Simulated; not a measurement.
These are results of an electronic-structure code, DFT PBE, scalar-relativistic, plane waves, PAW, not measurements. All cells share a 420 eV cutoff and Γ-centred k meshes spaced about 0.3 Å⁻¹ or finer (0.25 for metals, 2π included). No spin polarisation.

These are static total energies at zero pressure.

Compare these two cells of ZrNbTe3, each relaxed at this level.

A. Space group P2_1/m (No. 11), monoclinic, a = 7.215 Å, b = 3.758 Å, c = 10.057 Å, β = 105.3°. Zr is surrounded by 6 Te at 2.88–3.06 Å and 1 Nb at 3.65 Å; around Nb lie 6 Te at 2.73–2.94 Å, 2 Nb at 3.20 Å and 1 Zr at 3.65 Å; around Te on its first site lie 3 Nb at 2.73–2.79 Å; Te on its second site has 2 Nb at 2.94 Å and 3 Zr at 2.95–3.06 Å; around Te on its third site lie 3 Zr at 2.88–2.89 Å and 1 Nb at 2.93 Å.

B. Space group P2_1/m (No. 11), monoclinic, a = 6.732 Å, b = 3.849 Å, c = 10.633 Å, β = 104.6°. Around Zr lie 6 Te at 2.86–2.98 Å and 1 Nb at 3.54 Å; Nb is surrounded by 6 Te at 2.77–2.95 Å, 2 Nb at 3.15 Å and 1 Zr at 3.54 Å; Te on its first site is surrounded by 3 Nb at 2.77–2.87 Å and 2 Zr at 2.98 Å; Te on its second site is surrounded by 3 Zr at 2.86–2.87 Å; around Te on its third site lie 3 Nb at 2.87–2.95 Å and 1 Zr at 2.90 Å.

Question: Which would you expect to be lower, and how large is the difference?

Answer: A is lower, by 27 meV/atom. A has space group P2_1/m (No. 11), 26.3 Å³/atom and no gap on its mesh; B has space group P2_1/m (No. 11), 26.7 Å³/atom and no gap. Both come from trial cells of a structure search.

For metals, differences of a few meV/atom aren't resolved. Spin–orbit coupling, which can matter for Te, is left out. Trial moments fell under 0.15 μB along the way in P2_1/m; another start might hold them. With atoms moved at random, A and B came back.

Wall times, where recorded: PBE single point (2 runs, 10 atoms), 46 to 53 s each on one thread; PBE cell relaxation (2 runs, 10 atoms), 3.5 to 4 min each on one thread; PBE phonon run, 21 min on 3 threads. They ran on Intel Xeon 6975P-C (Granite Rapids). Launch command of the longest: `dft run input.yaml --threads 3 --pin off --max-ram 7680MiB --backend cpu --events-out ev --progress --plain --runs-dir out`. Each time covers all that its run computed. The hosts were shared, and the program was a development build.
